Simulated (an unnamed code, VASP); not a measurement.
## CdS: VASP beside the unnamed code

Wanted: the spread between two codes on one cell, functional and k mesh. The cell is taken from a series of runs on this material, whose earlier steps may have relaxed, scaled, displaced or heated it; both programs get it as it stands.

Calculated with the unnamed code; plane waves, with VASP 6.6.1 beside it; PBEsol.

**1. The starting structure**

Symmetry: P6_3mc, No. 186, hexagonal system. Conventional cell: a = 4.136 Å, b = 4.136 Å, c = 6.710 Å, α = 90.00°, β = 90.00°, γ = 120.00°. Nearest to Cd lie 4 S at 2.53 Å. Nearest to S lie 4 Cd at 2.53 Å. Farther neighbours and most contacts between anions are not listed.

As a file:

```
Cd S
1.0
     8.27200    0.00000    0.00000
    -4.13600    7.16376    0.00000
     0.00000    0.00000    6.71000
Cd S
8 8
Direct
  0.16667 0.33333 0.00000
  0.33333 0.16667 0.50000
  0.16667 0.83333 0.00000
  0.33333 0.66667 0.50000
  0.66667 0.33333 0.00000
  0.83333 0.16667 0.50000
  0.66667 0.83333 0.00000
  0.83333 0.66667 0.50000
  0.33333 0.16667 0.12335
  0.16667 0.33333 0.62335
  0.33333 0.66667 0.12335
  0.16667 0.83333 0.62335
  0.83333 0.16667 0.12335
  0.66667 0.33333 0.62335
  0.83333 0.66667 0.12335
  0.66667 0.83333 0.62335
```

**2. VASP: relaxation of cell and atoms, PBEsol**

The relaxed volume is the usual yardstick between codes: in a stiff, nearly cubic crystal its relative difference is about their pressure difference at one cell divided by the bulk modulus.

Lines of VASP's logs that name or quote its potential files are left out.

The input, INCAR:

```
SYSTEM = CdS
PREC = Accurate
ENCUT = 500
EDIFF = 1E-07
NELM = 120
ISMEAR = -1
SIGMA = 0.02
LREAL = .FALSE.
ALGO = Normal
GGA = PS
NBANDS = 89
LORBIT = 11
LWAVE = .FALSE.
LCHARG = .FALSE.
ISIF = 3
IBRION = 2
NSW = 80
EDIFFG = -0.005
LASPH = .TRUE.
GGA_COMPAT = .FALSE.
NELMIN = 4
EFERMI = MIDGAP
KPAR = 4
```

The input, POSCAR:

```
CdS
1.0
    8.2720000000      0.0000000000      0.0000000000
   -4.1360000000      7.1637621400      0.0000000000
    0.0000000000      0.0000000000      6.7100000000
Cd S
8 8
Direct
    0.1666666767      0.3333333433      1.0000000000
    0.3333333433      0.1666666767      0.5000000000
    0.1666666767      0.8333333433      1.0000000000
    0.3333333433      0.6666666767      0.5000000000
    0.6666666767      0.3333333433      1.0000000000
    0.8333333433      0.1666666767      0.5000000000
    0.6666666767      0.8333333433      1.0000000000
    0.8333333433      0.6666666767      0.5000000000
    0.3333333433      0.1666666767      0.1233530400
    0.1666666767      0.3333333433      0.6233530400
    0.3333333433      0.6666666767      0.1233530400
    0.1666666767      0.8333333433      0.6233530400
    0.8333333433      0.1666666767      0.1233530400
    0.6666666767      0.3333333433      0.6233530400
    0.8333333433      0.6666666767      0.1233530400
    0.6666666767      0.8333333433      0.6233530400
```

The input, KPOINTS:

```
Automatic mesh
0
Gamma
4 4 4
0 0 0
```

The projector-augmented-wave data sets are Cd and S (PBE family, release 64).

Launch:

```
> mpirun -np 4 vasp_std
```

Numbers of over 12 decimals in the logs are rounded to 6 here.

Log:

```text
[banner, memory and clock lines left out]
running    4 mpi-ranks, on    1 nodes
 distrk:  each k-point on    1 cores,    4 groups
 distr:  one band on    1 cores,    1 groups

 POSCAR found type information on POSCAR CdS
 POSCAR found :  2 types and      16 ions
|                                                                             |
|               ----> ADVICE to this user running VASP <----                  |
|                                                                             |
|     You enforced a specific xc type in the INCAR file but a different       |
|     [... a line on the potential file left out ...]
|     I HOPE YOU KNOW WHAT YOU ARE DOING!                                     |
|                                                                             |

 LDA part: xc-table for (Slater+PW92), standard interpolation
 POSCAR, INCAR and KPOINTS ok, starting setup
 FFT: planning ... GRIDC
 FFT: planning ... GRID_SOFT
 FFT: planning ... GRID
 WAVECAR not read
 entering main loop
       N       E                     dE             d eps       ncg     rms          rms(c)
DAV:   1     0.104719796945E+04    0.10472E+04   -0.68007E+04  2144   0.145E+03
DAV:   2     0.185965649192E+02   -0.10286E+04   -0.98519E+03  2340   0.371E+02
DAV:   3    -0.570374028229E+02   -0.75634E+02   -0.74972E+02  2501   0.965E+01
DAV:   4    -0.584836749140E+02   -0.14463E+01   -0.14402E+01  2416   0.124E+01
DAV:   5    -0.585146702242E+02   -0.30995E-01   -0.30973E-01  2399   0.173E+00    0.220E+01
DAV:   6    -0.546270887098E+02    0.38876E+01   -0.90471E+00  2580   0.175E+01    0.172E+01
DAV:   7    -0.545802448726E+02    0.46844E-01   -0.35032E+00  2344   0.553E+00    0.749E+00
DAV:   8    -0.545435434670E+02    0.36701E-01   -0.61318E-01  2446   0.421E+00    0.117E+00
DAV:   9    -0.545324284609E+02    0.11115E-01   -0.10965E-01  2502   0.224E+00    0.338E-01
DAV:  10    -0.545322856469E+02    0.14281E-03   -0.60064E-03  2424   0.423E-01    0.200E-01
DAV:  11    -0.545323009527E+02   -0.15306E-04   -0.34831E-04  2391   0.686E-02    0.252E-01
DAV:  12    -0.545326774513E+02   -0.37650E-03   -0.77277E-04  2262   0.937E-02    0.236E-01
DAV:  13    -0.545326650691E+02    0.12382E-04   -0.11521E-04  2416   0.447E-02    0.155E-01
DAV:  14    -0.545326613226E+02    0.37465E-05   -0.41797E-06  2391   0.803E-03    0.129E-01
DAV:  15    -0.545326496490E+02    0.11674E-04   -0.42442E-05  2350   0.183E-02    0.341E-02
DAV:  16    -0.545326503850E+02   -0.73604E-06   -0.85111E-06  2446   0.680E-03    0.816E-03
DAV:  17    -0.545326506739E+02   -0.28884E-06   -0.40569E-07  1949   0.210E-03    0.101E-02
DAV:  18    -0.545326508811E+02   -0.20728E-06   -0.14583E-07  1390   0.126E-03    0.767E-03
DAV:  19    -0.545326506267E+02    0.25441E-06   -0.28435E-08  1197   0.644E-04    0.531E-03
DAV:  20    -0.545326503378E+02    0.28893E-06   -0.70216E-08  1148   0.629E-04    0.172E-03
DAV:  21    -0.545326502617E+02    0.76110E-07   -0.16284E-08  1146   0.320E-04
   1 F= -.54532650E+02 E0= -.54532650E+02  d E =-.545327E+02
 curvature:   0.00 expect dE= 0.000E+00 dE for cont linesearch  0.000E+00
 trial: gam= 0.00000 g(F)=  0.259E-03 g(S)=  0.107E-02 ort = 0.000E+00 (trialstep = 0.100E+01)
 search vector abs. value=  0.133E-02
 bond charge predicted
       N       E                     dE             d eps       ncg     rms          rms(c)
DAV:   1    -0.545367261458E+02   -0.40758E-02   -0.25274E-01  2138   0.185E+00    0.441E-01
DAV:   2    -0.545343507599E+02    0.23754E-02   -0.83469E-03  2356   0.457E-01    0.178E-01
DAV:   3    -0.545334676763E+02    0.88308E-03   -0.11078E-03  2433   0.140E-01    0.107E-01
DAV:   4    -0.545332534650E+02    0.21421E-03   -0.42800E-04  2369   0.833E-02    0.285E-02
DAV:   5    -0.545332475312E+02    0.59337E-05   -0.53289E-05  2396   0.368E-02    0.214E-02
DAV:   6    -0.545332458555E+02    0.16758E-05   -0.60825E-06  2402   0.994E-03    0.108E-02
DAV:   7    -0.545332457330E+02    0.12249E-06   -0.12483E-06  2267   0.663E-03    0.381E-03
DAV:   8    -0.545332456424E+02    0.90558E-07   -0.17254E-07  1351   0.190E-03
   2 F= -.54533246E+02 E0= -.54533246E+02  d E =-.595381E-03
 trial-energy change:   -0.000595  1 .order   -0.000598   -0.001330    0.000133
 step:   0.9080(harm=  0.9090)  dis= 0.00080  next Energy=   -54.533252 (dE=-0.602E-03)
 bond charge predicted
       N       E                     dE             d eps       ncg     rms          rms(c)
DAV:   1    -0.545332810264E+02   -0.35293E-04   -0.21403E-03  2158   0.170E-01    0.407E-02
DAV:   2    -0.545332600588E+02    0.20968E-04   -0.71049E-05  2349   0.419E-02    0.163E-02
DAV:   3    -0.545332528177E+02    0.72412E-05   -0.94008E-06  2440   0.128E-02    0.976E-03
DAV:   4    -0.545332517627E+02    0.10549E-05   -0.36102E-06  2352   0.763E-03    0.266E-03
DAV:   5    -0.545332518242E+02   -0.61484E-07   -0.44153E-07  2049   0.335E-03
   3 F= -.54533252E+02 E0= -.54533252E+02  d E =-.601563E-03
 curvature:  -0.45 expect dE=-0.911E-05 dE for cont linesearch -0.305E-07
 trial: gam= 0.02219 g(F)=  0.144E-04 g(S)=  0.566E-05 ort =-0.945E-05 (trialstep = 0.982E+00)
 search vector abs. value=  0.203E-04
 reached required accuracy - stopping structural energy minimisation
```

From OUTCAR (step 2):

```text
ion  position               nearest neighbor table
   1  0.167  0.333  0.000-   9 2.53  11 2.53  13 2.53  10 2.53
   2  0.333  0.167  0.500-  10 2.53  12 2.53  14 2.53   9 2.53
   3  0.167  0.833  0.000-  11 2.53   9 2.53  15 2.53  12 2.53
   4  0.333  0.667  0.500-  12 2.53  10 2.53  16 2.53  11 2.53
   5  0.667  0.333  0.000-  13 2.53  15 2.53   9 2.53  14 2.53
   6  0.833  0.167  0.500-  14 2.53  16 2.53  10 2.53  13 2.53
   7  0.667  0.833  0.000-  15 2.53  13 2.53  11 2.53  16 2.53
   8  0.833  0.667  0.500-  16 2.53  14 2.53  12 2.53  15 2.53
   9  0.333  0.167  0.123-   1 2.53   3 2.53   5 2.53   2 2.53
  10  0.167  0.333  0.623-   2 2.53   4 2.53   6 2.53   1 2.53
  11  0.333  0.667  0.123-   3 2.53   1 2.53   7 2.53   4 2.53
  12  0.167  0.833  0.623-   4 2.53   2 2.53   8 2.53   3 2.53
  13  0.833  0.167  0.123-   5 2.53   7 2.53   1 2.53   6 2.53
  14  0.667  0.333  0.623-   6 2.53   8 2.53   2 2.53   5 2.53
  15  0.833  0.667  0.123-   7 2.53   5 2.53   3 2.53   8 2.53
  16  0.667  0.833  0.623-   8 2.53   6 2.53   4 2.53   7 2.53

  LATTYP: Found a hexagonal cell.
 ALAT       =     8.2720000000
 C/A-ratio  =     0.8111702128

 Subroutine GETGRP returns: Found 12 space group operations
 (whereof  6 operations were pure point group operations)

The static configuration has the point symmetry C_3v.
 The point group associated with its full space group is C_6v.

 Found     12 irreducible k-points:

   k-points           NKPTS =     12   k-points in BZ     NKDIM =     12   number of bands    NBANDS=     89

   dimension x,y,z NGX =    60 NGY =   60 NGZ =   50
   dimension x,y,z NGXF=   120 NGYF=  120 NGZF=  100

   ENCUT  =  500.0 eV  36.75 Ry    6.06 a.u.  15.08 15.08 12.23*2*pi/ulx,y,z

   NELECT =     144.0000    total number of electrons

 k-points in reciprocal lattice and weights: Automatic mesh
   0.00000000  0.00000000  0.00000000       0.016
   0.25000000  0.00000000  0.00000000       0.094
   0.50000000  0.00000000  0.00000000       0.047
   0.25000000  0.25000000  0.00000000       0.094
   0.00000000  0.00000000  0.25000000       0.031
   0.25000000  0.00000000  0.25000000       0.188
   0.50000000  0.00000000  0.25000000       0.094
   0.25000000  0.25000000  0.25000000       0.188
   0.00000000  0.00000000  0.50000000       0.016
   0.25000000  0.00000000  0.50000000       0.094
   0.50000000  0.00000000  0.50000000       0.047
   0.25000000  0.25000000  0.50000000       0.094

 average (electrostatic) potential at core
       1 -39.1943       2 -39.1943       3 -39.1943       4 -39.1943       5 -39.1943
       6 -39.1943       7 -39.1943       8 -39.1943       9 -89.3139      10 -89.3139
      11 -89.3139      12 -89.3139      13 -89.3139      14 -89.3139      15 -89.3139
      16 -89.3139

 E-fermi :   1.7309

 k-point     1 :       0.0000    0.0000    0.0000
  band No.  band energies     occupation
    ...
     68       0.4173      2.00000
     69       0.4173      2.00000
     70       1.1455      2.00000
     71       1.1886      2.00000
     72       1.1886      2.00000
     73       2.2732      0.00000
     74       3.8563      0.00000
     75       4.8168      0.00000
     76       4.8168      0.00000
     77       4.8168      0.00000
    ...

 k-point     2 :       0.2500    0.0000    0.0000
  band No.  band energies     occupation
    ...
     68       0.2216      2.00000
     69       0.3343      2.00000
     70       0.5273      2.00000
     71       1.0307      2.00000
     72       1.0757      2.00000
     73       3.0936      0.00000
     74       4.4485      0.00000
     75       4.6709      0.00000
     76       5.0248      0.00000
     77       5.1768      0.00000
    ...

 k-point     3 :       0.5000    0.0000    0.0000
  band No.  band energies     occupation
    ...
     68      -0.0606      2.00000
     69       0.6822      2.00000
     70       0.6822      2.00000
     71       0.7993      2.00000
     72       0.7993      2.00000
     73       4.0849      0.00000
     74       4.0849      0.00000
     75       5.0943      0.00000
     76       5.0943      0.00000
     77       5.5755      0.00000
    ...

  Total       -0.0290292     -0.0290292      0.0138454      0.0000000      0.0000000      0.0000000
  in kB       -0.1168987     -0.1168987      0.0557546      0.0000000      0.0000000      0.0000000
  external PRESSURE =      -0.0593476 kB  Pullay stress =       0.0000000 kB

  energy-cutoff  :      500.00
  volume of cell :      397.86
      direct lattice vectors                 reciprocal lattice vectors
     8.268281991  0.000000000  0.000000000     0.120944109  0.069827114 -0.000000000
    -4.134140995  7.160542250  0.000000000     0.000000000  0.139654228  0.000000000
     0.000000000 -0.000000000  6.720079269     0.000000000  0.000000000  0.148807768

 POSITION                                       TOTAL-FORCE (eV/Angst)
 -----------------------------------------------------------------------------------
      0.00000      2.38685      0.00080        -0.000000      0.000000     -0.004318
      2.06707      1.19342      3.36084         0.000000      0.000000     -0.004318
     -2.06707      5.96712      0.00080        -0.000000      0.000000     -0.004318
      0.00000      4.77369      3.36084         0.000000      0.000000     -0.004318
      4.13414      2.38685      0.00080        -0.000000      0.000000     -0.004318
      6.20121      1.19342      3.36084         0.000000     -0.000000     -0.004318
      2.06707      5.96712      0.00080        -0.000000     -0.000000     -0.004318
      4.13414      4.77369      3.36084         0.000000      0.000000     -0.004318
      2.06707      1.19342      0.82814         0.000000     -0.000000      0.004318
      0.00000      2.38685      4.18818        -0.000000     -0.000000      0.004318
      0.00000      4.77369      0.82814         0.000000      0.000000      0.004318
     -2.06707      5.96712      4.18818         0.000000     -0.000000      0.004318
      6.20121      1.19342      0.82814         0.000000     -0.000000      0.004318
      4.13414      2.38685      4.18818        -0.000000     -0.000000      0.004318
      4.13414      4.77369      0.82814         0.000000     -0.000000      0.004318
      2.06707      5.96712      4.18818         0.000000     -0.000000      0.004318
 -----------------------------------------------------------------------------------
    total drift:                               -0.000142     -0.000249     -0.000061

  FREE ENERGIE OF THE ION-ELECTRON SYSTEM (eV)
  ---------------------------------------------------
  free  energy   TOTEN  =       -54.5332518242 eV

  energy  without entropy=      -54.5332518242  energy(sigma->0) =      -54.53325182

 reached required accuracy - stopping structural energy minimisation

 total charge
# of ion       s       p       d       tot
------------------------------------------
    1        0.430   0.329   9.560  10.319
    2        0.430   0.329   9.560  10.319
    3        0.430   0.329   9.560  10.319
    4        0.430   0.329   9.560  10.319
    5        0.430   0.329   9.560  10.319
    6        0.430   0.329   9.560  10.319
    7        0.430   0.329   9.560  10.319
    8        0.430   0.329   9.560  10.319
    9        1.318   2.375   0.000   3.693
   10        1.318   2.375   0.000   3.693
   11        1.318   2.375   0.000   3.693
   12        1.318   2.375   0.000   3.693
   13        1.318   2.375   0.000   3.693
   14        1.318   2.375   0.000   3.693
   15        1.318   2.375   0.000   3.693
   16        1.318   2.375   0.000   3.693
--------------------------------------------------
tot         13.978  21.636  76.482 112.096

[... 3 further parts left out ...]
```

CONTCAR:

```
CdS
   1.00000000000000
     8.2682819909385632    0.0000000000000000    0.0000000000000000
    -4.1341409954692816    7.1605422497014359    0.0000000000000000
     0.0000000000000000   -0.0000000000000000    6.7200792690301778
  Cd              S
     8     8
Direct
     0.1666666766999967    0.3333333432999979    0.0001196975989783
     0.3333333432999979    0.1666666766999967    0.5001196975989782
     0.1666666766999967    0.8333333432999979    0.0001196975989783
     0.3333333432999979    0.6666666766999967    0.5001196975989782
     0.6666666766999967    0.3333333432999979    0.0001196975989783
     0.8333333432999979    0.1666666766999967    0.5001196975989782
     0.6666666766999967    0.8333333432999979    0.0001196975989783
     0.8333333432999979    0.6666666766999967    0.5001196975989782
     0.3333333432999979    0.1666666766999967    0.1232333424010195
     0.1666666766999967    0.3333333432999979    0.6232333424010196
     0.3333333432999979    0.6666666766999967    0.1232333424010195
     0.1666666766999967    0.8333333432999979    0.6232333424010196
     0.8333333432999979    0.1666666766999967    0.1232333424010195
     0.6666666766999967    0.3333333432999979    0.6232333424010196
     0.8333333432999979    0.6666666766999967    0.1232333424010195
     0.6666666766999967    0.8333333432999979    0.6232333424010196
```

The run keeps the 12 symmetry operations of its start, so it cannot find a distortion of lower symmetry.

[end of part 1 of 2]

[Lines on the potential files, build, host, timing and source positions are cut from VASP's logs without a mark.]

[Logs are printed without paths, hosts, clocks, repeated set-up lines and the standing remarks that a program may print on its own settings, such as how far it seeks lower states.]

[Hosts, paths, dates, database ids (printed as entryN), source tags and the programs' standing remarks are cut or masked in the printed files.]

[VASP runs that did not converge can be left out without a line of their own.]
